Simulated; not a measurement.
**Si3Mo5 under strain: Coordination and Mo-97 quadrupole coupling**

Cell: an entry of the Crystallography Open Database (COD), relaxed with PBE at fixed cell and then changed (z compressed by 3 %, ions relaxed).

```cif
data_structure
_symmetry_space_group_name_H-M 'P 1'
_symmetry_Int_Tables_number 1
_cell_length_a 7.2056
_cell_length_b 7.2056
_cell_length_c 7.2056
_cell_angle_alpha 96.245
_cell_angle_beta 96.245
_cell_angle_gamma 141.485
_cell_volume 219.93
loop_
_atom_site_label
_atom_site_type_symbol
_atom_site_fract_x
_atom_site_fract_y
_atom_site_fract_z
_atom_site_occupancy
Si1 Si 0.75000 0.75000 0.00000 1
Si2 Si 0.25000 0.25000 0.00000 1
Si3 Si 0.16779 0.66779 0.83557 1
Si4 Si 0.66779 0.83221 0.50000 1
Si5 Si 0.83221 0.33221 0.16443 1
Si6 Si 0.33221 0.16779 0.50000 1
Mo7 Mo 0.25000 0.75000 0.50000 1
Mo8 Mo 0.75000 0.25000 0.50000 1
Mo9 Mo 0.72419 0.57724 0.30144 1
Mo10 Mo 0.57724 0.27581 0.85305 1
Mo11 Mo 0.27581 0.42276 0.69856 1
Mo12 Mo 0.42276 0.72419 0.14695 1
Mo13 Mo 0.77581 0.07724 0.85305 1
Mo14 Mo 0.92276 0.77581 0.69856 1
Mo15 Mo 0.22419 0.92276 0.14695 1
Mo16 Mo 0.07724 0.22419 0.30144 1
```

Atom numbers follow the list; atoms alike are taken as one site, whose name carries the number of the first.

All values are calculated (DFT, PBE, plane waves and PAW, scalar-relativistic, 420 eV cutoff, Γ-centred 8×8×8 k-points, Fermi–Dirac smearing 0.05 eV), not measured.

Q(Mo-97) = 255.0 mb.

Problem. Order the Mo environments from the weakest to the strongest quadrupole coupling.
A. Mo9: 6 Si at 2.51–2.74 Å, 9 Mo at 2.70–3.23 Å
B. Mo7: 2 Mo at 2.38 Å, 4 Si at 2.57 Å

Solution. A (19.8 MHz, η = 0.68), B (28.5 MHz, η = 0.00).

An axis of threefold or higher order runs through Mo7, so V_zz lies along it and η is zero.

The run finds no gap above 0.1 eV (a metal, or nearly one), so the gradients can move by 10 % or more with the k-mesh. Without spin–orbit coupling (the program notes it for Mo) the gradients can shift by some per cent, and by up to a factor of two, as the program warns. At this changed cell the PBE pressure is 12 GPa.

The run behind this (16 atoms in its input) needed 49 s on 4 threads of Intel Xeon Platinum 8375C (Ice Lake), with a peak memory of 1.6 GiB. Command: `dft run input.yaml --threads 4 --pin off --max-ram 8192MiB --backend cpu --events-out ev --progress --plain --runs-dir out`. The host was shared, and the program was a development build.
